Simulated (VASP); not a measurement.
Crystal: Ni5C2, a slab with vacuum.

```xyz
7
Lattice="2.4920 0.0000 0.0000 -1.2460 2.1581 0.0000 0.0000 0.0000 24.9360" Properties=species:S:1:pos:R:3 pbc="T T T"
Ni    0.0000    0.0000    6.5000
Ni    0.0000    1.4388    8.5340
Ni    1.2460    0.7194   10.5680
Ni    0.0000    0.0000   12.6020
Ni    0.0000    1.4388   14.6360
C     0.0000    1.4388   18.4360
C     1.2460    0.7194   18.4360
```

The cell was built by a generator and needn't be a form met in nature.

Base run:

```yaml
Program: VASP 6.6.1
Functional: vdW-DF2
Potentials_or_basis: VASP PAW PBE potentials, release 64 (Ni, C)
Cutoff: 520 eV
k_mesh: 12 × 12 × 1
Occupations: fermi-dirac, width 0.05 eV
Spin: collinear spin, ferromagnetic start
Starting_moments: "[1.0, 1.0, 1.0, 1.0, 1.0, 0.0, 0.0] μB"
```

Its results: band gap on the k mesh none (metal or under the smearing width); net moment 3.14 μB per cell; site moments Ni +0.64, +0.65, +0.63; C -0.00, +0.00 μB; largest force 0.347 eV/Å.

The run is repeated on the same cell with these changes: functional from vdW-DF2 to optB86b-vdW. What comes out?

Band gap on the k mesh none (metal or under the smearing width); net moment 3.31 μB per cell; site moments Ni +0.67, +0.69, +0.66; C -0.00, +0.00 μB; largest force 0.329 eV/Å.

Caveats: the PAW data sets were made with another functional, which shifts forces and pressure a little.

Not every run made on this cell is shown here.

Wall times with 7 atoms in the input: optB86b-vdW single point, 23 min; vdW-DF2 single point, 23 min. They ran on one MPI rank of Intel Xeon Platinum 8259CL (Skylake/Cascade Lake). Launch command: `mpirun -np 1 vasp_std > vasp.out`. This isn't a like-for-like benchmark. The hosts were shared with other jobs, which can slow a run.
